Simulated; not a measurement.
KCdF3 in the cubic perovskite structure, relaxed with r2SCAN. Space group Pm-3m (No. 221), cubic; conventional cell a = 4.386 Å, 16.87 Å³ an atom. K has 12 F at 3.10 Å; Cd has 6 F at 2.19 Å; F has 2 Cd at 2.19 Å and 4 K at 3.10 Å.

The axes x, y and z are those of this cell:
```xyz
5
Lattice="4.3857 0.0000 0.0000 0.0000 4.3857 0.0000 0.0000 0.0000 4.3857" Properties=species:S:1:pos:R:3 pbc="T T T"
K     0.0000    0.0000    0.0000
Cd    2.1929    2.1929    2.1929
F     2.1929    2.1929    0.0000
F     2.1929    0.0000    2.1929
F     0.0000    2.1929    2.1929
```

Unstrained: With PBE the valence top lies at R and the conduction bottom at Γ, 3.121 eV higher; the smallest vertical gap, at Γ, is 4.883 eV. With r2SCAN the valence top lies at R and the conduction bottom at Γ, 3.836 eV higher; the smallest vertical gap, at Γ, is 5.692 eV. HSE06 gives an indirect gap of 5.110 eV, from R to Γ; the least direct gap is 7.067 eV at Γ. Meshes: PBE 6×6×6, r2SCAN 6×6×6, HSE06 4×4×4. Strains are changes of length per length. After each strain the atoms were relaxed again with r2SCAN within the symmetry that the strain leaves, so tilts or polar shifts that break it weren't tested; points keep the names that they have in the unstrained zone. Spin-unpolarised throughout. Whether this structure exists isn't addressed.

(1) Estimate what uniaxial +4.0 % along x, other directions held does to the gap.

(2) Estimate what epitaxial -1.0 % in the xy plane, free normal strain +0.55 % does to the gap.

(3) For epitaxial +0.5 % in the xy plane, how far does the free direction move, and what happens to the gap?

(4) One strain changed the r2SCAN stress by xx +0.35, yy +0.35, zz +1.36 GPa (compression positive) and the gap by -0.026 eV (PBE), -0.029 eV (r2SCAN), -0.027 eV (HSE06). Which kind of strain was it, and roughly how large?

Results:

(1) PBE: the gap goes from 3.121 to 2.994 eV (-0.127 eV). r2SCAN: the gap goes from 3.836 to 3.703 eV (-0.133 eV). HSE06: the gap goes from 5.110 to 4.967 eV (-0.143 eV). The r2SCAN energy rises by 9.3 meV an atom.

(2) PBE: the gap goes from 3.121 to 3.078 eV (-0.043 eV). r2SCAN: the gap goes from 3.836 to 3.789 eV (-0.047 eV). HSE06: the gap goes from 5.110 to 5.066 eV (-0.044 eV). The r2SCAN energy rises by 1.6 meV an atom.

(3) The normal strain at zero normal stress is -0.28 %, 0.56 of the in-plane strain with the sign turned. PBE: the gap goes from 3.121 to 3.094 eV (-0.027 eV). r2SCAN: the gap goes from 3.836 to 3.808 eV (-0.028 eV). HSE06: the gap goes from 5.110 to 5.081 eV (-0.029 eV).

(4) Uniaxial -1.0 % along z, other directions held. The pattern of the stress gives the kind; the size needs the stiffness, so it is an estimate.

Spin-orbit coupling is left out.

The meshes of the hybrids are coarse, so their gaps aren't converged to the digits shown.

Wall time of the runs with 5 atoms in the input: PBE single point (5 runs), 7.5 to 11 s each; r2SCAN single point (5 runs), 16 to 19 s each; HSE06 single point (5 runs), 2.4 to 4.5 min each. They ran on 2 threads (processor not recorded). The times give a sense of scale, and aren't a controlled comparison. The program was a development build.
